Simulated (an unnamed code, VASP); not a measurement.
# ReS2 in two plane-wave programs, part 2 of 2

Aim: how closely do two programs agree when they are given the same cell, functional and k mesh? The cell is taken from a series of runs on this material, whose earlier steps may have relaxed, scaled, displaced or heated it; both programs get it as it stands.

VASP 6.6.1 and the unnamed code.

So far: The structure; VASP: zone-centre phonons, PBE.

## 3. The unnamed code: zone-centre phonons, PBE

Level of this step: the unnamed code beside VASP: Kohn-Sham DFT, plane waves, PBE (unnamed code).

The unnamed code runs on its default PAW (the set named soft_2) files.

The same cell, functional, mesh and smearing now go to the unnamed code, which takes its cutoff from its data sets.

Contents of input.yaml:

```yaml
crystal:
  lattice:
    - [3.3130927299, 0.0, 0.0]
    - [-1.6565463649, 2.8692224692, 0.0]
    - [0.0, 0.0, 30.0]
  atoms:
    - { symbol: Re, position: [0.3333333333, 0.6666666667, 0.3333333333] }
    - { symbol: S, position: [0.6666666667, 0.3333333333, 0.3814109508] }
    - { symbol: S, position: [0.6666666667, 0.3333333333, 0.2852557159] }
  periodic: [true, true, false]
kpoints:
  mp_grid: { grid: [18, 18, 1] }
hamiltonian:
  xc: pbe
scf:
  occupations: { method: methfessel_paxton, width: 0.15 }
output:
  eigenvalues: true
phonons:
  method: dfpt
```

Run with:

```
> dft run input.yaml --threads 8 --pin off --max-ram 14336MiB --backend cpu --events-out ev --progress --plain --runs-dir out
```

Numbers of over 12 decimals in the logs are rounded to 6 here.

What it wrote:

```text
Engine: dft, aarch64-unknown-linux-gnu
Pseudopotentials: kind: paw
Pseudopotential: Re, paw, valence charge 15, recommended cutoff 420 eV (normal), Re.paw
Pseudopotential: S, paw, valence charge 6, recommended cutoff 420 eV (normal), S.paw
Functional definition: PBE
  parameter kappa = 0.804
  parameter beta = 0.066725
  exchange = pbe_x(kappa = kappa, mu = beta*pi^2/3)
  correlation = pbe_c(beta = beta)
Crystal: 3 atoms, lattice volume = 285.180 Å³
Basis set: ecut = 420 eV, 5657 PW (Γ), exchange–correlation on 48×48×432 points (8 copies of the dense FFT grid, shifted against one another)
Bands: 18, of which v1, the nominal top of the filled ones, is band 14 counted from 1 (13 counted from 0)
Symmetry: 12 space group operations
k-points: 91 of 324 (irreducible under 2 space group operations, time reversal used)
Non-local potential: Re, projectors of the file, l = 0: 3, l = 1: 2, l = 2: 2, l = 3: 1
Non-local potential: S, projectors of the file, l = 0: 2, l = 1: 2, l = 2: 2
PAW form: soft (Blöchl's): semilocal exchange-correlation on the pseudo side does not see the compensation charge
PAW one-centre angular grid: Re, 590 points (default); XC on 64 Gauss nodes
PAW one-centre angular grid: S, 110 points (default); XC on 64 Gauss nodes
Initial density: superposition of atomic densities (neutral atoms: chi_scale 0, normalization atom), corrected by the library's trained network
Initial wavefunctions: pseudopotential atomic-orbital guess
Functional: x = pbe(κ = 0.804, μ = 0.219515), c = pbe(β = 0.066725)
SCF iter   1: F=—  HF=-12673.011694 eV  |F-HF|=—  |Δ(HF+E_count)|=         —  Δρ=5.11e-3  dr2=1.25e-1  ethr=1.77e-3  ⟨swp⟩=13.6  Hψ=15546  notcnv=0
preconditioner: auto → LDOS  [metal: Δε(μ)=0.060 eV  Ē_g=8.704 eV  σ=0.150 eV  W_gap=0.33  n_scr=16 (ndim 8)  ℏωp=9.6 eV  f_vac=0.772  D(μ)=2.31/eV (n_scr^D=10)  β→1.0]
SCF iter   2: F=—  HF=-12672.998847 eV  |F-HF|=—  |Δ(HF+E_count)|=   1.28e-2  S|Δr|=    0.00e0  Δρ=1.62e-3  dr2=3.94e-3  ethr=4.62e-4  ⟨swp⟩=2.9  Hψ=3634  notcnv=0
SCF iter   3: F=—  HF=-12672.999309 eV  |F-HF|=—  |Δ(HF+E_count)|=   4.62e-4  S|Δr|=    0.00e0  Δρ=6.32e-4  dr2=3.27e-3  ethr=1.46e-5  ⟨swp⟩=3.8  Hψ=4482  notcnv=0
SCF iter   4: F=—  HF=-12672.998849 eV  |F-HF|=—  |Δ(HF+E_count)|=   4.60e-4  S|Δr|=    0.00e0  Δρ=2.02e-4  dr2=1.03e-4  ethr=1.21e-5  ⟨swp⟩=2.6  Hψ=2481  notcnv=0
SCF iter   5: F=—  HF=-12672.998850 eV  |F-HF|=—  |Δ(HF+E_count)|=   2.26e-8  S|Δr|=    0.00e0  Δρ=3.71e-5  dr2=2.47e-6  ethr=3.80e-7  ⟨swp⟩=3.1  Hψ=3345  notcnv=0
SCF iter   6: F=—  HF=-12672.998847 eV  |F-HF|=—  |Δ(HF+E_count)|=   2.62e-6  S|Δr|=    0.00e0  Δρ=8.99e-6  dr2=1.77e-7  ethr=9.15e-9  ⟨swp⟩=3.7  Hψ=4011  notcnv=0
SCF iter   7: F=—  HF=-12672.998847 eV  |F-HF|=—  |Δ(HF+E_count)|=   3.72e-7  S|Δr|=    0.00e0  Δρ=2.83e-6  dr2=3.21e-8  ethr=6.57e-10  ⟨swp⟩=3.7  Hψ=3990  notcnv=0
SCF iter   8: F=—  HF=-12672.998847 eV  |F-HF|=—  |Δ(HF+E_count)|=   3.38e-8  S|Δr|=    0.00e0  Δρ=6.37e-7  dr2=7.53e-10  ethr=1.19e-10  ⟨swp⟩=3.2  Hψ=3526  notcnv=0
SCF iter   9: F=—  HF=-12672.998847 eV  |F-HF|=—  |Δ(HF+E_count)|=   1.79e-8  S|Δr|=    0.00e0  Δρ=1.28e-7  dr2=4.31e-11  ethr=2.79e-12  ⟨swp⟩=3.7  Hψ=3888  notcnv=0
SCF iter  10: F=-12672.998847 eV  HF=-12672.998847 eV  |F-HF|=2.36e-11  |Δ(HF+E_count)|=   1.69e-9  S|Δr|=    0.00e0  Δρ=1.74e-8  dr2=3.98e-13  ethr=1.00e-12  ⟨swp⟩=14.6  Hψ=14782  notcnv=0
SCF 1 converged in 10 iterations: F = -12672.998847 eV  dr2 = 3.98e-13
  greatest PAW one-centre occupation: 1.000 electrons in one spin orbital (limit 2), on the Re atom at site 0 (counted from 0), in its partial waves of l = 0
DFPT response loops at Γ: preconditioner auto → none (partly filled bands, converged f_vac=0.775); β = 0.50; Broyden in place of MSR1
SCF converged after 10 iterations
Stability not checked: this state was not tested for a lower state beside it, because cold or Methfessel-Paxton smearing, or corrected tetrahedra, fill the levels in a way that the test cannot read (fill_not_monotonic; see scf.lower_state_search)
Free energy (F): -12672.998847 eV
Harris-Foulkes:  -12672.998847 eV  (|F-HF|=2.36e-11)
Internal energy: -12672.995478 eV  (E = F + TS)
E sigma→0 (E₀):  -12672.998005 eV
Entropy (-TS):   -0.003370 eV (-1.123 meV/atom)
Fermi energy:    -4.092333 eV
--- Per-component energies (eV) ---
  E_band       = -662.064818
  E_kinetic    = 753.996171
  E_local      = -44765.042527  (includes V_loc(G=0)·N_el)
  E_nonlocal   = 107.457494
  E_hartree    = 21936.138796
  E_xc         = -596.862325
  E_vxc        = -477.313117  (∫ρ·V_xc dr)
  E_paw        = -9859.961898  (= ΣΔE_a)
  E_vpaw       = -153.440386  (= ΣTr[D̂ρ^β])
  E_aug_tail   = -0.000074  (compensation charges beyond the density's cutoff)
  E_ewald      = 19751.278885
  E_smearing   = -0.003370  (= −TS)
  E_closure    = 0.000000  (closes the sum)
  Σ components = -12672.998847   (vs F -12672.998847, Δ=0.00e0)
--- Band table (eV; the first three rows and the last of 91) ---
  k-point 0: bands = [... 10 lower, -8.2393, -7.1837, -5.5924, -3.4877, -3.4877, -2.9498, -2.9498, -1.2370]
  k-point 1: bands = [... 10 lower, -8.3037, -7.0840, -5.6470, -3.5433, -3.3999, -3.0445, -3.0062, -1.0401]
  k-point 2: bands = [... 10 lower, -8.4771, -6.9241, -5.8201, -3.6318, -3.2411, -3.1612, -3.1597, -0.5721]
  k-point 90: bands = [... 10 lower, -9.1984, -7.3642, -6.8834, -4.4194, -3.4186, -2.6675, -1.3457, 0.7896]
--- Phonons (Γ-DFPT): 4 representative perturbations + reference, on 91 of 324 k-points (Σ response iterations 22) ---
  k mesh reduced under 2 symmetry operations, with k and −k counted as one. Each operation leaves every solved perturbation unchanged. A smaller set is not used because it would not reduce the number of displacements times k-points to solve
  ASR residual: 5.726e-5 → 0.000e0 eV/Å²; symmetrization residual: 1.165e-5 eV/Å²
  ASR residual per site (eV/Å²): 5.73e-5 4.33e-5 4.33e-5
  Γ frequencies (cm⁻¹): 0.00 0.00 0.00 275.98 275.98 320.68 320.68 366.32 387.06
  non-analytic LO–TO correction: not included (Born effective charges unavailable; polar crystals: no LO–TO splitting at Γ)
```

The job ended after 38 s (8 threads of Arm Neoverse V2, shared host; peak memory 1.9 GiB).

## 4. Differences

Known differences besides the potentials themselves: the unnamed code cuts the interaction across the vacuum, VASP repeats the sheet without a dipole correction; the data sets hold 27 valence electrons in the unnamed code (on its default PAW (the set named soft_2) files) and 19 in VASP; the cutoff is 420 eV in the unnamed code and 600 eV in VASP. Total energies have different zeros and are not compared.

Compared:

```tsv
quantity	unnamed code	VASP	difference
optical mode 1 to 2 (cm⁻¹)	276.0	279.1	-1.12 %
optical mode 3 to 4 (cm⁻¹)	320.7	324.5	-1.19 %
optical mode 5 (cm⁻¹)	366.3	369.9	-0.96 %
optical mode 6 (cm⁻¹)	387.1	391.5	-1.14 %
```

Modes are paired by rising frequency, not by their patterns, so a pair may set unlike modes beside each other; they are those without the splitting of longitudinal modes. Where the cell holds vacuum, a pressure given here is an average over it and none of the material.

## 5. What came out

- r.m.s. difference of the optical zone-centre modes, each program's sorted by frequency (zone-centre phonons, PBE): 3.7 cm⁻¹
- difference in optical mode 3 to 4 (zone-centre phonons, PBE): -1.2 %

The r.m.s. difference of the optical zone-centre modes, each program's sorted by frequency is 3.7 cm⁻¹ (zone-centre phonons, PBE). The data sets hold unlike numbers of valence electrons (27 in the unnamed code and 19 in VASP), so part of the differences may come from the potentials. Among the rows given in per cent, the largest difference of the zone-centre phonons, PBE pair is in optical mode 3 to 4, -1.2 %. Such differences can come from data sets, numerical settings and the points named under the comparisons, not from the functional's error against experiment.

[Lines on the potential files, build, host, timing and source positions are cut from VASP's logs without a mark.]

[Logs are printed without paths, hosts, clocks, repeated set-up lines and the standing remarks that a program may print on its own settings, such as how far it seeks lower states.]

[Hosts, paths, dates, database ids (printed as entryN), source tags and the programs' standing remarks are cut or masked in the printed files.]

[VASP runs that did not converge can be left out without a line of their own.]
